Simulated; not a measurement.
# Photoemission of Si(111) with Li

What would XPS and angle-resolved spectra of Si(111) with Li look like?

Calculated with an electronic-structure code; DFT, PBE, plane-wave PAW, scalar-relativistic; PAW set soft_1.

## Step 1: The starting structure

The cell holds 32 atoms: 4 Li, 24 Si and 4 H. Cell: a = 7.679 Å, b = 7.679 Å, c = 24.854 Å, α = 90.0°, β = 90.0°, γ = 60.0°. It derives from Si. How the cell was made: terminated face; group: Li; share of top atoms: 1; rest: H; oxygen in back bonds: 0; lower face: H. Regions: ad, 4 atoms (4 Li); L1, 4 atoms (4 Si); L2, 4 atoms (4 Si); L3, 4 atoms (4 Si); mid, 4 atoms (4 Si); rest, 12 atoms (8 Si and 4 H). Vacuum lies along c.

## Step 2: Relaxing the atoms

Levels and vacuum steps follow bond lengths, so the atoms are relaxed first. 12 atoms are held to stand for the bulk. A dipole correction cancels the field between unlike faces.

Input file input.yaml:

```yaml
crystal:
  lattice:
    - [7.6791796437, 0.0, 0.0]
    - [3.8395898218, 6.6503646517, 0.0]
    - [0.0, 0.0, 24.8537769138]
  atoms:
    - { symbol: Li, position: [0.0, 0.0, 0.718352666] }
    - { symbol: Li, position: [0.5, 0.0, 0.718352666] }
    - { symbol: Li, position: [0.0, 0.5, 0.718352666] }
    - { symbol: Li, position: [0.5, 0.5, 0.718352666] }
    - { symbol: Si, position: [0.0, 0.0, 0.624201986] }
    - { symbol: Si, position: [0.5, 0.0, 0.624201986] }
    - { symbol: Si, position: [0.0, 0.5, 0.624201986] }
    - { symbol: Si, position: [0.5, 0.5, 0.624201986] }
    - { symbol: Si, position: [0.833333333, 0.333333333, 0.592667423] }
    - { symbol: Si, position: [0.333333333, 0.333333333, 0.592667423] }
    - { symbol: Si, position: [0.833333333, 0.833333333, 0.592667423] }
    - { symbol: Si, position: [0.333333333, 0.833333333, 0.592667423] }
    - { symbol: Si, position: [0.833333333, 0.333333333, 0.498063735] }
    - { symbol: Si, position: [0.333333333, 0.333333333, 0.498063735] }
    - { symbol: Si, position: [0.833333333, 0.833333333, 0.498063735] }
    - { symbol: Si, position: [0.333333333, 0.833333333, 0.498063735] }
    - { symbol: Si, position: [0.166666667, 0.166666667, 0.466529172] }
    - { symbol: Si, position: [0.666666667, 0.166666667, 0.466529172] }
    - { symbol: Si, position: [0.166666667, 0.666666667, 0.466529172] }
    - { symbol: Si, position: [0.666666667, 0.666666667, 0.466529172] }
    - { symbol: Si, position: [0.166666667, 0.166666667, 0.371925483] }
    - { symbol: Si, position: [0.666666667, 0.166666667, 0.371925483] }
    - { symbol: Si, position: [0.166666667, 0.666666667, 0.371925483] }
    - { symbol: Si, position: [0.666666667, 0.666666667, 0.371925483] }
    - { symbol: Si, position: [0.0, 0.0, 0.34039092] }
    - { symbol: Si, position: [0.5, 0.0, 0.34039092] }
    - { symbol: Si, position: [0.0, 0.5, 0.34039092] }
    - { symbol: Si, position: [0.5, 0.5, 0.34039092] }
    - { symbol: H, position: [0.0, 0.0, 0.281647334] }
    - { symbol: H, position: [0.5, 0.0, 0.281647334] }
    - { symbol: H, position: [0.0, 0.5, 0.281647334] }
    - { symbol: H, position: [0.5, 0.5, 0.281647334] }
kpoints:
  mp_grid: { grid: [3, 3, 1] }
scf:
  occupations: { method: fermi_dirac, width: 0.02 }
  n_extra_bands: 23
hamiltonian:
  xc: pbe
  pseudopotentials: { kind: paw, paw: { folder: soft_1 } }
output:
  forces: true
  write_potential: true
  volumetric_format: []
efield:
  axis: 3
  dipole_correction: true
relax:
  f_tol: 0.03
  max_steps: 70
  constraints: [{ sites: [20, 21, 22, 23, 24, 25, 26, 27, 28, 29, 30, 31] }]
```

Started as:

```
dft run input.yaml --threads 4 --pin off --max-ram 11264MiB --backend cpu --events-out ev --progress --plain --runs-dir out
```

Numbers of over 12 decimals in the logs are rounded to 6 here.

What it wrote:

```text
scf.n_extra_bands = 23 over 56 filled bands (N_el = 112.0): the run solves 79 bands
Engine: dft, aarch64-unknown-linux-gnu
Pseudopotentials: kind: paw
Pseudopotential: Li, paw, valence charge 3, recommended cutoff 420 eV (normal), soft_1/Li.paw
Pseudopotential: Si, paw, valence charge 4, recommended cutoff 420 eV (normal), soft_1/Si.paw
Pseudopotential: H, paw, valence charge 1, recommended cutoff 420 eV (normal), soft_1/H.paw
Functional definition: PBE
  parameter kappa = 0.804
  parameter beta = 0.066725
  exchange = pbe_x(kappa = kappa, mu = beta*pi^2/3)
  correlation = pbe_c(beta = beta)
Crystal: 32 atoms, lattice volume = 1269.266 Å³
Basis set: ecut = 420 eV, 24761 PW (Γ), exchange–correlation on 108×108×360 points (8 copies of the dense FFT grid, shifted against one another)
Bands: 79, of which v1, the nominal top of the filled ones, is band 56 counted from 1 (55 counted from 0)
Symmetry: 24 space group operations
Space group: P3m1 (ITA 156), of the structure as read, at distance tolerance 1.1e-4 Å
k-points: 3 of 9 (time reversal used)
Non-local potential: Li, projectors of the file, l = 0: 3, l = 1: 2, l = 2: 1
Non-local potential: Si, projectors of the file, l = 0: 2, l = 1: 2, l = 2: 1
Non-local potential: H, projectors of the file, l = 0: 2, l = 1: 1
PAW form: soft (Blöchl's): semilocal exchange-correlation on the pseudo side does not see the compensation charge
PAW one-centre angular grid: Li, 110 points (default); XC on 96 Gauss nodes
PAW one-centre angular grid: Si, 110 points (default); XC on 64 Gauss nodes
PAW one-centre angular grid: H, 110 points (default); XC on 64 Gauss nodes
Initial density: superposition of atomic densities (neutral atoms: chi_scale 0, normalization atom)
Initial wavefunctions: pseudopotential atomic-orbital guess
Functional: x = pbe(κ = 0.804, μ = 0.219515), c = pbe(β = 0.066725)
SCF iter   1: F=—  HF=-16145.508873 eV  |F-HF|=—  |Δ(HF+E_count)|=         —  Δρ=3.54e-2  dr2=3.27e1  ethr=3.10e-3  p=0.000 e·Å  D=5.89e-7 V/Å  ΔV_dip=-0.00 eV  dr2_dipole=5.07e0  V_vac-E_F(+/−)=6.36/6.36 eV  ⟨swp⟩=11.0  Hψ=1558  notcnv=0  defer=10
efield: sawtooth ramp at fractional position 0.9500 (placed from the atoms, in the widest stretch of the axis that holds none; the zero of the levels goes with the place), width 0.1000; the density the first Hamiltonian is built on has a dipole p = 0.000 e·Å; the dipole correction subtracts the counter field D = 5.89e-7 V/Å, which shifts the + side's vacuum level by -0.00 eV against the − side's; the planar-averaged density in the ramp window peaks in size at 4.4e-5 e/Å³
preconditioner: auto → Resta (q_TF=auto, 1.820 Å⁻¹)  ε∞=2.9  [insulator: Δε(μ)=1.423 eV  Ē_g=7.761 eV  σ=0.020 eV  W_gap=1.00  n_scr=134 (ndim 8)  ℏωp=10.6 eV  f_vac=0.420  D(μ)=0.00/eV (n_scr^D=0)  ε∞_Penn≈2.9  vacuum switching on, ρ_ref=4.4e-3 e/Å³]
SCF iter   2: F=—  HF=-16144.587339 eV  |F-HF|=—  |Δ(HF+E_count)|=   9.22e-1  Δρ=2.06e-2  dr2=2.84e2  ethr=3.10e-3  p=1.991 e·Å  D=2.84e-1 V/Å  ΔV_dip=-7.06 eV  dr2_dipole=2.14e2  V_vac-E_F(+/−)=0.74/7.80 eV  ⟨swp⟩=7.0  Hψ=916  notcnv=0  defer=53  recentre
preconditioner: auto → LDOS  [metal: Δε(μ)=0.010 eV  Ē_g=7.059 eV  σ=0.020 eV  W_gap=0.13  n_scr=134 (ndim 8)  ℏωp=10.6 eV  f_vac=0.442  D(μ)=30.26/eV (n_scr^D=214)  β→1.0]
SCF iter   3: F=—  HF=-16142.639059 eV  |F-HF|=—  |Δ(HF+E_count)|=    1.95e0  Δρ=2.66e-2  dr2=2.39e1  ethr=3.10e-3  p=0.027 e·Å  D=3.79e-3 V/Å  ΔV_dip=-0.09 eV  dr2_dipole=4.64e0  V_vac-E_F(+/−)=5.63/5.73 eV  ⟨swp⟩=8.3  Hψ=701  notcnv=0  defer=27
SCF iter   4: F=—  HF=-16139.639614 eV  |F-HF|=—  |Δ(HF+E_count)|=    3.00e0  Δρ=1.85e-2  dr2=1.73e1  ethr=3.10e-3  p=0.080 e·Å  D=1.14e-2 V/Å  ΔV_dip=-0.28 eV  dr2_dipole=9.67e0  V_vac-E_F(+/−)=3.89/4.17 eV  ⟨swp⟩=5.0  Hψ=488  notcnv=0  defer=50
SCF iter   5: F=—  HF=-16137.293528 eV  |F-HF|=—  |Δ(HF+E_count)|=    2.35e0  Δρ=4.06e-3  dr2=2.15e0  ethr=3.10e-3  p=0.510 e·Å  D=7.26e-2 V/Å  ΔV_dip=-1.81 eV  dr2_dipole=2.19e-2  V_vac-E_F(+/−)=2.28/4.09 eV  ⟨swp⟩=4.3  Hψ=438  notcnv=1  defer=51
SCF iter   6: F=—  HF=-16137.094854 eV  |F-HF|=—  |Δ(HF+E_count)|=   1.99e-1  Δρ=2.06e-3  dr2=4.90e-1  ethr=1.92e-3  p=0.460 e·Å  D=6.56e-2 V/Å  ΔV_dip=-1.63 eV  dr2_dipole=2.59e-1  V_vac-E_F(+/−)=2.84/4.47 eV  ⟨swp⟩=5.7  Hψ=348  notcnv=0  defer=44
SCF iter   7: F=—  HF=-16137.081878 eV  |F-HF|=—  |Δ(HF+E_count)|=   1.30e-2  Δρ=7.48e-4  dr2=8.10e-2  ethr=4.37e-4  p=0.526 e·Å  D=7.49e-2 V/Å  ΔV_dip=-1.86 eV  dr2_dipole=1.51e-2  V_vac-E_F(+/−)=2.52/4.38 eV  ⟨swp⟩=5.0  Hψ=336  notcnv=0  defer=45
SCF iter   8: F=—  HF=-16137.072635 eV  |F-HF|=—  |Δ(HF+E_count)|=   9.24e-3  Δρ=3.62e-4  dr2=2.05e-2  ethr=7.23e-5  p=0.571 e·Å  D=8.14e-2 V/Å  ΔV_dip=-2.02 eV  dr2_dipole=3.39e-4  V_vac-E_F(+/−)=2.52/4.54 eV  ⟨swp⟩=5.3  Hψ=375  notcnv=0  defer=45
SCF iter   9: F=—  HF=-16137.070310 eV  |F-HF|=—  |Δ(HF+E_count)|=   2.32e-3  Δρ=1.38e-4  dr2=1.33e-3  ethr=1.83e-5  p=0.562 e·Å  D=8.01e-2 V/Å  ΔV_dip=-1.99 eV  dr2_dipole=4.07e-8  V_vac-E_F(+/−)=2.56/4.55 eV  ⟨swp⟩=2.7  Hψ=270  notcnv=0  defer=45
SCF iter  10: F=—  HF=-16137.070363 eV  |F-HF|=—  |Δ(HF+E_count)|=   5.34e-5  Δρ=5.28e-5  dr2=9.67e-5  ethr=1.19e-6  p=0.561 e·Å  D=8.00e-2 V/Å  ΔV_dip=-1.99 eV  dr2_dipole=3.38e-5  V_vac-E_F(+/−)=2.58/4.57 eV  ⟨swp⟩=2.7  Hψ=353  notcnv=0  defer=45
SCF iter  11: F=—  HF=-16137.070365 eV  |F-HF|=—  |Δ(HF+E_count)|=   1.24e-6  Δρ=1.74e-5  dr2=9.70e-5  ethr=8.63e-8  p=0.560 e·Å  D=7.99e-2 V/Å  ΔV_dip=-1.98 eV  dr2_dipole=4.86e-5  V_vac-E_F(+/−)=2.58/4.56 eV  ⟨swp⟩=2.0  Hψ=331  notcnv=0  defer=45
SCF iter  12: F=-16137.070361 eV  HF=-16137.070363 eV  |F-HF|=2.02e-6  |Δ(HF+E_count)|=   1.63e-6  Δρ=8.78e-6  dr2=3.81e-6  ethr=2.01e-8  p=0.558 e·Å  D=7.96e-2 V/Å  ΔV_dip=-1.98 eV  dr2_dipole=6.10e-7  V_vac-E_F(+/−)=2.58/4.56 eV  ⟨swp⟩=12.7  Hψ=1993  notcnv=0
WARN: efield: at this solve's end the planar-averaged density reaches 5.22e-5 e/Å³ inside the ramp window [0.9098, 0.0902] (bound 1e-5 e/Å³); the window's nearer edge stands 4.76 Å from this solve's nearest atom along the axis. Its work functions, free energy, forces, stress, dipole, levels and responses can be off, and this figure does not tell by how much. A short vacuum, a low `basis.ecutwfc` or `basis.ecutrho_ratio` and negative occupations (`scf.occupations.method`) can put density there. See the manual's quickstart, § The vacuum guard
SCF 1 converged in 12 iterations: F = -16137.070361 eV  dr2 = 3.81e-6
[...]
SCF iter   6: F=-16137.340959 eV  HF=-16137.340959 eV  |F-HF|=1.55e-8  |Δ(HF+E_count)|=   1.87e-7  Δρ=9.64e-7  dr2=3.26e-8  ethr=8.93e-11  p=0.542 e·Å  D=7.73e-2 V/Å  ΔV_dip=-1.92 eV  dr2_dipole=4.33e-9  V_vac-E_F(+/−)=2.63/4.56 eV  ⟨swp⟩=11.0  Hψ=1659  notcnv=0
WARN: efield: at this solve's end the planar-averaged density reaches 6.76e-5 e/Å³ inside the ramp window [0.9098, 0.0902] (bound 1e-5 e/Å³); the window's nearer edge stands 4.55 Å from this solve's nearest atom along the axis. Its work functions, free energy, forces, stress, dipole, levels and responses can be off, and this figure does not tell by how much. A short vacuum, a low `basis.ecutwfc` or `basis.ecutrho_ratio` and negative occupations (`scf.occupations.method`) can put density there. See the manual's quickstart, § The vacuum guard
SCF 5 converged in 6 iterations: F = -16137.340959 eV  dr2 = 3.26e-8
relax step   5: F+E_penalty+E_count = -16137.34095889 eV  Δ(F+E_penalty+E_count) = -8.586e-4 eV  max|allowed force component| = 6.590e-3 eV/Å  Δτ_max = 0.0096 Å  (6 SCF iters, accepted)
NSCF: frozen V_eff on 3 k-points
the band table was solved once a step of the walk had ended and its energy, with any forces and stress, was formed, with the checks that follow a solve (1677 applications of the Hamiltonian). They found nothing against the state; the energy, forces and stress were not computed again (output.eigenvalues in the input reference)
WARN: The output density's exchange-correlation potential varies sharply where the density is thin. Do not read a vacuum level from v_tot or v_xc, or from such a field of the output density. On a cell that repeats whose density bears no net charge and no dipole along the vacuum's axis use v_es (v_loc + v_h of the components); under efield.dipole_correction with no amplitude use v_es + v_field, which holds any externa [...]
SCF converged after 6 iterations
Free energy (F): -16137.340959 eV
Harris-Foulkes:  -16137.340959 eV  (|F-HF|=1.55e-8)
Internal energy: -16137.335495 eV  (E = F + TS)
E sigma→0 (E₀):  -16137.338227 eV
Entropy (-TS):   -0.005464 eV (-0.171 meV/atom)
Fermi energy:    0.451980 eV
Dipole field:    D = 0.077361 V/Å  (p = 0.542639 e·Å, saw-weighted, corrected)
Work function:   Φ+ = 2.6326 eV   Φ− = 4.5566 eV
Levels:          The Fermi level and band energies are counted from a zero that moves with the ramp; work functions are not
Vacuum region:   at the solve's end the planar-averaged density reaches 6.76e-5 e/Å³ inside the ramp window [0.9098, 0.0902] (bound 1e-5 e/Å³)
--- Per-component energies (eV) ---
  E_band       = -823.291796
  E_kinetic    = 1083.320330
  E_local      = -28830.102501  (includes V_loc(G=0)·N_el)
  E_nonlocal   = 470.349404
  E_hartree    = 13894.001258
  E_xc         = -1416.366512
  E_vxc        = -1224.550034  (∫ρ·V_xc dr)
  E_paw        = -12375.880499  (= ΣΔE_a)
  E_vpaw       = -109.938500  (= ΣTr[D̂ρ^β])
  E_aug_tail   = -0.002086  (compensation charges beyond the density's cutoff)
  E_efield     = 0.020989  (sawtooth field / dipole correction)
  E_vefield    = -0.352769  (∫n·V_field dr)
  E_ewald      = 11037.324122
  E_smearing   = -0.005464  (= −TS)
  E_closure    = 0.000000  (closes the sum)
  Σ components = -16137.340959   (vs F -16137.340959, Δ=0.00e0)
--- Forces (eV/Å), atoms counted from 1 ---
  atom   1  Li    -0.00000000     0.00000000     0.00057065
  atom   2  Li    -0.00000000    -0.00000000     0.00057065
  atom   3  Li    -0.00000000    -0.00000000     0.00057065
  atom   4  Li    -0.00000000    -0.00000000     0.00057065
  atom   5  Si    -0.00000000    -0.00000000    -0.00075841
  atom   6  Si    -0.00000000    -0.00000000    -0.00075841
  atom   7  Si    -0.00000000    -0.00000000    -0.00075841
  atom   8  Si    -0.00000000    -0.00000000    -0.00075841
  atom   9  Si     0.00000000     0.00000000    -0.00033512
  atom  10  Si     0.00000000     0.00000000    -0.00033512
  atom  11  Si     0.00000000     0.00000000    -0.00033512
  atom  12  Si     0.00000000     0.00000000    -0.00033512
  atom  13  Si    -0.00000000    -0.00000000    -0.00659022
  atom  14  Si    -0.00000000    -0.00000000    -0.00659022
  atom  15  Si    -0.00000000    -0.00000000    -0.00659022
  atom  16  Si    -0.00000000    -0.00000000    -0.00659022
  atom  17  Si     0.00000000     0.00000000     0.00637268
  atom  18  Si     0.00000000     0.00000000     0.00637268
  atom  19  Si     0.00000000     0.00000000     0.00637268
  atom  20  Si     0.00000000     0.00000000     0.00637268
  atom  21  Si    -0.00000000    -0.00000000    -0.08177695
  atom  22  Si    -0.00000000    -0.00000000    -0.08177695
  atom  23  Si    -0.00000000    -0.00000000    -0.08177695
  atom  24  Si    -0.00000000    -0.00000000    -0.08177695
  atom  25  Si     0.00000000     0.00000000     0.85735520
  atom  26  Si     0.00000000     0.00000000     0.85735520
  atom  27  Si     0.00000000     0.00000000     0.85735520
  atom  28  Si     0.00000000     0.00000000     0.85735520
  atom  29  H     -0.00000000    -0.00000000    -0.77489850
  atom  30  H     -0.00000000    -0.00000000    -0.77489850
  atom  31  H     -0.00000000    -0.00000000    -0.77489850
  atom  32  H     -0.00000000    -0.00000000    -0.77489850
  max |Σ_I F_I| component: 2.43e-4 eV/Å
--- Band table (eV) ---
  k-point 0: bands = [... 52 lower, -0.0242, -0.0242, 0.4049, 0.4049, 0.4898, 1.2043, 1.2043, 1.2043, ... 19 higher]
  k-point 1: bands = [... 52 lower, -0.3114, -0.2092, -0.2092, 0.0011, 0.5509, 0.7805, 1.2900, 1.2900, ... 19 higher]
  k-point 2: bands = [... 52 lower, -0.2888, -0.2096, -0.2096, -0.2096, 0.7587, 0.7587, 0.7587, 2.0927, ... 19 higher]
--- Relaxed structure (5 steps of the walk, 5 accepted, 0 SCFs on fresh bases) ---
  F+E_penalty+E_count = -16137.34095889 eV   max|allowed force component| = 6.590e-3 eV/Å
  atoms:
    - { symbol: Li, position: [0, 2.0085972527544157e-18, 0.726738] }
    - { symbol: Li, position: [0.5, 2.008597252767899e-18, 0.726738] }
    - { symbol: Li, position: [2.7755575615628914e-17, 0.500000, 0.726738] }
    - { symbol: Li, position: [0.5, 0.500000, 0.726738] }
    - { symbol: Si, position: [0, 1.4232428735581405e-19, 0.624796] }
    - { symbol: Si, position: [0.500000, 1.4232428745232907e-19, 0.624796] }
    - { symbol: Si, position: [2.7755575615628914e-17, 0.500000, 0.624796] }
    - { symbol: Si, position: [0.5, 0.500000, 0.624796] }
    - { symbol: Si, position: [0.833333, 0.333333, 0.594524] }
    - { symbol: Si, position: [0.333333, 0.333333, 0.594524] }
    - { symbol: Si, position: [0.833333, 0.833333, 0.594524] }
    - { symbol: Si, position: [0.333333, 0.833333, 0.594524] }
    - { symbol: Si, position: [0.833333, 0.333333, 0.498717] }
    - { symbol: Si, position: [0.333333, 0.333333, 0.498717] }
    - { symbol: Si, position: [0.833333, 0.833333, 0.498717] }
    - { symbol: Si, position: [0.333333, 0.833333, 0.498717] }
    - { symbol: Si, position: [0.166667, 0.166667, 0.467013] }
    - { symbol: Si, position: [0.666667, 0.166667, 0.467013] }
    - { symbol: Si, position: [0.166667, 0.666667, 0.467013] }
    - { symbol: Si, position: [0.666667, 0.666667, 0.467013] }
    - { symbol: Si, position: [0.166667, 0.166667, 0.371925483] }
    - { symbol: Si, position: [0.666667, 0.166667, 0.371925483] }
    - { symbol: Si, position: [0.166667, 0.666667, 0.371925483] }
    - { symbol: Si, position: [0.666667, 0.666667, 0.371925483] }
    - { symbol: Si, position: [0.0, 0.0, 0.34039092] }
    - { symbol: Si, position: [0.500000, 0.0, 0.34039092] }
    - { symbol: Si, position: [2.7755575615628914e-17, 0.500000, 0.34039092] }
    - { symbol: Si, position: [0.5, 0.500000, 0.34039092] }
    - { symbol: H, position: [0.0, 0.0, 0.281647334] }
    - { symbol: H, position: [0.500000, 0.0, 0.281647334] }
    - { symbol: H, position: [2.7755575615628914e-17, 0.500000, 0.281647334] }
    - { symbol: H, position: [0.5, 0.500000, 0.281647334] }
```

Elapsed: 46 s, on 4 threads of Arm Neoverse V1, shared host; peak memory 1.8 GiB; 3 min of CPU time.

Step by step:

```
step  energy less that of the first step (eV)  largest force component (eV/Å)
   1                                   0.0000                          0.7596
   2                                  -0.2563                          0.1745
   3                                  -0.2696                          0.0466
   4                                  -0.2697                          0.0526
   5                                  -0.2706                          0.0066
```

The run keeps the 24 symmetry operations that it works with, so distortions that break them were not tested.

The atoms that moved most (Å):

```
atom     dx     dy     dz  length
 Li1  0.000  0.000  0.208   0.208
 Li2  0.000  0.000  0.208   0.208
 Li3  0.000  0.000  0.208   0.208
 Li4  0.000  0.000  0.208   0.208
Si12  0.000  0.000  0.046   0.046
Si11  0.000  0.000  0.046   0.046
Si10  0.000  0.000  0.046   0.046
 Si9  0.000  0.000  0.046   0.046
```

Numbers from this step:

* free energy: -16137.3410 eV
* energy at zero smearing: -16137.3382 eV
* smearing term TS: 0.005464 eV
* Fermi energy: 0.4520 eV
* symmetry operations: 24
* gap on the k-mesh: 0.08495 eV
* ionisation potential, upper face: 2.681 eV
* upper vacuum level less the lowest empty level (Kohn–Sham affinity): 2.596 eV
* ionisation potential, lower face: 4.603 eV

The relaxation ends 8.5 meV an atom lower, with a largest force component of 0.0066 eV/Å on the free atoms.

(Part 1 of 4 ends here.)

[Logs are printed without paths, hosts, clocks, repeated set-up lines and the standing remarks that a program may print on its own settings, such as how far it seeks lower states.]

[Hosts, paths, dates, database ids (printed as entryN), source tags and the programs' standing remarks are cut or masked in the printed files.]

[Maps of the electrostatic potential energy from the program leave out the sawtooth potential of an applied field or a dipole correction, so their vacuum need not be flat; work functions include it.]
